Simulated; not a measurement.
Here is an unrelaxed guess for ScI3.

```xyz
4
Lattice="5.0157 0.0000 0.0000 0.0000 5.0157 0.0000 0.0000 0.0000 7.7818" Properties=species:S:1:pos:R:3 pbc="T T T"
Sc    0.0000    0.0000    0.0000
I     2.5079    0.0000    0.0000
I     0.0000    2.5079    0.0000
I     0.0000    0.0000    3.8909
```

All numbers below come from DFT PBE, scalar-relativistic, plane waves, PAW. Plane waves to 420 eV, a k mesh through Γ of 4×4×2 on the computed 4-atom cell and Gaussian smearing (0.10 eV); no spin polarisation.

Energies over the elements count from the elements' standard structures at the same level, with no fitted energy shifts.

Q: How far from equilibrium is it?

A: The pressure is 7.5 GPa (the mean over three directions, positive in compression), the largest force is 0.00 eV/Å (symmetry fixes the atoms), and the energy is −0.27 eV/atom against the elements. The shortest distance is 2.51 Å.

Q: How much does it gain on relaxing, and where does it end?

A: Relaxing gains about 0.80 eV/atom in 14 ionic steps and ends at −1.071 eV/atom on the finer mesh. The symmetry goes from P4/mmm (No. 123) to Pm-3m (No. 221). The end has the ReO3 type. The volume per atom shrinks by 2.0 %, from 48.9 to 48.0 Å³. The shortest distance goes from 2.51 Å (Sc–I) to 2.88 Å (Sc–I). Conventional cell: a = 5.768 Å. Sc has 6 I at 2.88 Å; I is surrounded by 2 Sc at 2.88 Å.

The last run used a 6×6×6 mesh for its 4-atom cell and Gaussian smearing of 0.02 eV. Spin–orbit coupling, which can matter for I, is left out. The reference form of I is held partly by dispersion forces, which this level lacks. The relaxation can't lower the symmetry of the start. A later test with randomly moved atoms led to a structure 9 meV/atom lower, so this end is a saddle point or a shallow minimum.

Wall-clock times with 4 atoms in the input, where recorded: PBE single point, 5.1 s; PBE cell relaxation (3 runs), 17 to 78 s each. They ran on one thread of Arm Neoverse V2. Launch command: `dft run input.yaml --threads 1 --pin off --max-ram 2048MiB --backend cpu --events-out ev --progress --plain --runs-dir out`. This isn't a like-for-like benchmark. The hosts were shared with other jobs. The program was a development build.
